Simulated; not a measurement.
Computed with an electronic-structure code, DFT PBE, scalar-relativistic, plane waves, PAW. Cutoff 420 eV, Γ-centred meshes of about 0.25 Å⁻¹ or finer for metals and 0.3 Å⁻¹ for insulators (2π included), Gaussian smearing. These runs have no spin polarisation.

Temperature and zero-point effects are left out.

Two forms of Li2HRh2 were relaxed alike.

1.

```yaml
crystal:
  lattice:
    - [4.37347, -2.86470, 0.00000]
    - [4.37347, 2.86470, 0.00000]
    - [-0.45869, 0.00000, 4.56861]
  atoms:
    - { symbol: Li, position: [0.50153, 0.75692, 0.46782] }
    - { symbol: Li, position: [0.24308, 0.49846, 0.03218] }
    - { symbol: Li, position: [0.49846, 0.24308, 0.53218] }
    - { symbol: Li, position: [0.75692, 0.50153, 0.96782] }
    - { symbol: H, position: [0.85997, 0.14003, 0.75000] }
    - { symbol: H, position: [0.14003, 0.85997, 0.25000] }
    - { symbol: Rh, position: [0.74735, 0.99420, 0.04370] }
    - { symbol: Rh, position: [0.00580, 0.25265, 0.45630] }
    - { symbol: Rh, position: [0.25265, 0.00580, 0.95630] }
    - { symbol: Rh, position: [0.99420, 0.74735, 0.54370] }
```

2.

```yaml
crystal:
  lattice:
    - [5.19113, 0.00000, 0.00000]
    - [0.00000, 5.19113, 0.00000]
    - [0.00000, 0.00000, 4.41848]
  atoms:
    - { symbol: Li, position: [0.16365, 0.66365, 0.50000] }
    - { symbol: Li, position: [0.83635, 0.33635, 0.50000] }
    - { symbol: Li, position: [0.33635, 0.16365, 0.50000] }
    - { symbol: Li, position: [0.66365, 0.83635, 0.50000] }
    - { symbol: H, position: [0.50000, 0.50000, 0.00000] }
    - { symbol: H, position: [0.00000, 0.00000, 0.00000] }
    - { symbol: Rh, position: [0.67990, 0.17990, 0.00000] }
    - { symbol: Rh, position: [0.32010, 0.82010, 0.00000] }
    - { symbol: Rh, position: [0.82010, 0.67990, 0.00000] }
    - { symbol: Rh, position: [0.17990, 0.32010, 0.00000] }
```

**Question.** Which form is favoured at zero pressure, and by what margin per atom?

**Answer.** Cell 2 is lower, by 7 meV/atom. Cell 1 has space group C2/c (No. 15), 11.4 Å³/atom and no gap on its mesh; cell 2 has space group P4/mbm (No. 127), 11.9 Å³/atom and no gap. Counting Li or Rh atoms around H (for each partner element, those within 1.25 times its shortest distance or 1.15 times the sum of covalent radii, where it is the nearest in units of that sum or under 1.3), cell 1 has H 6 and cell 2 has H 4. The lower one is the more open, so pressure narrows the difference. In cell 1, around Li lie 1 H at 1.96 Å, 1 Li at 2.53 Å, 7 Rh at 2.55–3.01 Å and 4 Li at 2.72–2.87 Å; H is surrounded by 2 Rh at 1.85 Å, 2 Li at 1.96 Å and 2 Rh at 2.06 Å; around Rh lie 1 H at 1.85 Å, 1 H at 2.06 Å, 7 Li at 2.55–3.01 Å and 5 Rh at 2.56–2.80 Å. In cell 2, around Li lie 1 Li at 2.40 Å, 2 Rh at 2.49 Å, 4 Li at 2.75 Å, 4 Rh at 2.84 Å and 4 H at 2.94 Å; around H lie 4 Rh at 1.91 Å and 8 Li at 2.94 Å; Rh is surrounded by 2 H at 1.91 Å, 2 Li at 2.49 Å, 5 Rh at 2.64–2.70 Å and 4 Li at 2.84 Å. Both come from trial cells of a structure search, whose lowest cell (P-3m1, 11.4 Å³/atom) lies 32 meV/atom below the lower of the two.

For metals, differences of a few meV/atom aren't resolved. With hydrogen, zero-point motion can shift such differences by 10 meV/atom or more. A magnetic state wasn't ruled out in cells without spin, among them P4/mbm. Trial moments fell under 0.15 μB along the way in C2/c and P4/mbm; another start might hold them. Cells relaxed within their symmetry can be saddle points. Some types were kept out of the candidates beforehand, so the set may lack a known form.

Wall-clock times, where recorded: PBE single point (2 runs, 10 atoms), 34 to 40 s each; PBE cell relaxation (3 runs, 5 to 10 atoms), 32 s to 9.5 min each. They ran on one thread of AMD EPYC 7R43 (Zen 3). Launch command: `dft run input.yaml --threads 1 --pin off --max-ram 2560MiB --backend cpu --events-out ev --progress --plain --runs-dir out`. The times give a sense of scale, and aren't a controlled comparison. The hosts were shared, and the program was a development build.
